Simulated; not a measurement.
An input:

```yaml
crystal:
  lattice:
    - [0.0, 2.8527101952, 2.8527101952]
    - [2.8527101952, 0.0, 2.8527101952]
    - [2.8527101952, 2.8527101952, 0.0]
  atoms:
    - { symbol: Nb, position: [0.125, 0.125, 0.125] }
    - { symbol: Nb, position: [0.875, 0.875, 0.875] }
hamiltonian:
  xc: revpbe
  pseudopotentials:
    kind: paw
    paw:
      Nb: "pseudopotentials/Nb.paw"
basis:
  ecutwfc: 420
  fft_grid_basis: typed
kpoints:
  mp_grid: { grid: [10, 10, 10], shift: [0, 0, 0] }
magnetization:
  spin_polarized: false
scf:
  occupations: { method: fermi_dirac, width: 0.1 }
  lower_state_search: "off"
output:
  stress: true
  write_density: true
  write_potential: true
  elf: true
  volumetric_format: npy
```

Terminal output

```
Engine: dft, aarch64-unknown-linux-gnu
Pseudopotentials: kind: paw
Pseudopotential: Nb, paw, valence charge 13, recommended cutoff 420 eV (normal) 
Functional definition: revPBE
  parameter kappa = 1.245
  parameter beta = 0.06672455060314922
  exchange = pbe_x(kappa = kappa, mu = beta*pi^2/3)
  correlation = pbe_c(beta = beta)
Crystal: 2 atoms, lattice volume = 46.430 Å³
Basis set: ecut = 420 eV, 893 PW (Γ)
Bands: 17, of which v1, the nominal top of the filled ones, is band 13 counted from 1 (12 counted from 0)
Symmetry: 48 space group operations
Space group: Fd-3m (ITA 227), of the structure as read, at distance tolerance 3.6e-5 Å
k-points: 47 of 1000
Non-local potential: Nb, projectors of the file, l = 0: 3, l = 1: 2, l = 2: 2, l = 3: 1
PAW form: soft (Blöchl's): semilocal exchange-correlation on the pseudo side does not see the compensation charge
PAW frozen core: Nb, regenerated for the run's functional, and the local potential with it (the file was generated under x = pbe(κ = 0.804, μ = 0.2195149727645171), c = pbe(β = 0.06672455060314922))
PAW one-centre angular grid: Nb, 590 points (default); XC on 64 Gauss nodes
Initial density: superposition of atomic densities (neutral atoms: chi_scale 0, normalization atom), corrected by the library's trained network
Initial wavefunctions: pseudopotential atomic-orbital guess
Functional: x = revpbe(κ = 1.245, μ = 0.2195149727645171), c = pbe(β = 0.06672455060314922)
SCF iter   1: F=—  HF=-9109.251755 eV  |F-HF|=—  |Δ(HF+E_count)|=         —  Δρ=7.06e-3  dr2=6.38e-3  ethr=1.77e-3  ⟨swp⟩=5.1  Hψ=4007  notcnv=0
SCF iter   2: F=—  HF=-9109.253080 eV  |F-HF|=—  |Δ(HF+E_count)|=   1.33e-3  Δρ=3.98e-3  dr2=2.19e-3  ethr=2.45e-5  ⟨swp⟩=1.0  Hψ=1181  notcnv=0
SCF iter   3: F=—  HF=-9109.254083 eV  |F-HF|=—  |Δ(HF+E_count)|=   1.00e-3  Δρ=3.78e-4  dr2=6.53e-5  ethr=8.44e-6  ⟨swp⟩=2.8  Hψ=1354  notcnv=0
SCF iter   4: F=—  HF=-9109.254102 eV  |F-HF|=—  |Δ(HF+E_count)|=   1.82e-5  Δρ=6.84e-5  dr2=3.25e-6  ethr=2.51e-7  ⟨swp⟩=2.1  Hψ=1035  notcnv=0
SCF iter   5: F=—  HF=-9109.254103 eV  |F-HF|=—  |Δ(HF+E_count)|=   9.20e-7  Δρ=2.30e-5  dr2=2.68e-7  ethr=1.25e-8  ⟨swp⟩=2.0  Hψ=1024  notcnv=0
SCF iter   6: F=-9109.254103 eV  HF=-9109.254103 eV  |F-HF|=5.10e-9  |Δ(HF+E_count)|=   1.60e-7  Δρ=3.12e-6  dr2=4.46e-9  ethr=3.85e-10  ⟨swp⟩=7.6  Hψ=4674  notcnv=0
SCF 1 converged in 6 iterations: F = -9109.254103 eV  dr2 = 4.46e-9
SCF converged after 6 iterations
Free energy (F): -9109.254103 eV
Harris-Foulkes:  -9109.254103 eV  (|F-HF|=5.10e-9)
Internal energy: -9109.152090 eV  (E = F + TS)
E sigma→0 (E₀):  -9109.203096 eV
Entropy (-TS):   -0.102013 eV (-51.007 meV/atom)
Fermi energy:    13.056162 eV
--- Per-component energies (eV) ---
  E_band       = -256.434088
  E_kinetic    = 796.898988
  E_local      = -2035.468913  (includes V_loc(G=0)·N_el)
  E_nonlocal   = 248.750165
  E_hartree    = 688.229634
  E_xc         = -350.301497
  E_vxc        = -424.512307  (∫ρ·V_xc dr)
  E_paw        = -6159.498997  (= ΣΔE_a)
  E_vpaw       = -218.559371  (= ΣTr[D̂ρ^β])
  E_aug_tail   = 0.000014  (compensation charges beyond the density's cutoff)
  E_ewald      = -2297.637699
  E_core_change = -0.123784  (= ΣΔE_core)
  E_smearing   = -0.102013  (= −TS)
  E_closure    = -0.000000  (closes the sum)
  Σ components = -9109.254103   (vs F -9109.254103, Δ=0.00e0)
--- Stress (GPa, compression-positive) ---
       10.232777      -0.000000      -0.000000
        0.000000      10.232777      -0.000000
        0.000000       0.000000      10.232777
  P = ⅓ Tr σ = 10.2328 GPa (102.328 kbar)
--- Band table (eV; the first three rows and the last of 47) ---
  k-point 0: bands = ["-41.5170", "-40.5461", "-18.0008", "-18.0008", "-18.0008", "-16.5649", "-16.5649", "-16.5649", "8.4371", "11.2621", "11.2621", "12.4459", "12.4459", "12.4459", "15.1594", "15.1594", "15.1594"]
  k-point 1: bands = ["-41.5001", "-40.5647", "-18.0197", "-18.0197", "-18.0010", "-16.5631", "-16.5436", "-16.5436", "8.6236", "11.1714", "11.1714", "12.4268", "12.6230", "12.6230", "14.8477", "15.1147", "15.1147"]
  k-point 2: bands = ["-41.4525", "-40.6172", "-18.0667", "-18.0667", "-18.0029", "-16.5566", "-16.4901", "-16.4901", "9.1413", "11.0669", "11.0669", "12.4092", "12.8624", "12.8624", "14.1125", "15.1223", "15.1223"]
  k-point 46: bands = ["-41.0443", "-41.0443", "-18.3635", "-18.3635", "-17.2717", "-17.2717", "-16.1647", "-16.1647", "10.1446", "10.1446", "12.5580", "12.5580", "13.7850", "13.7850", "14.0015", "14.0015", "18.3213"]
```

The revPBE equation of state behind this (2 atoms in its input) needed 1.4 s of wall time on 2 threads (processor not recorded). The program was a development build.
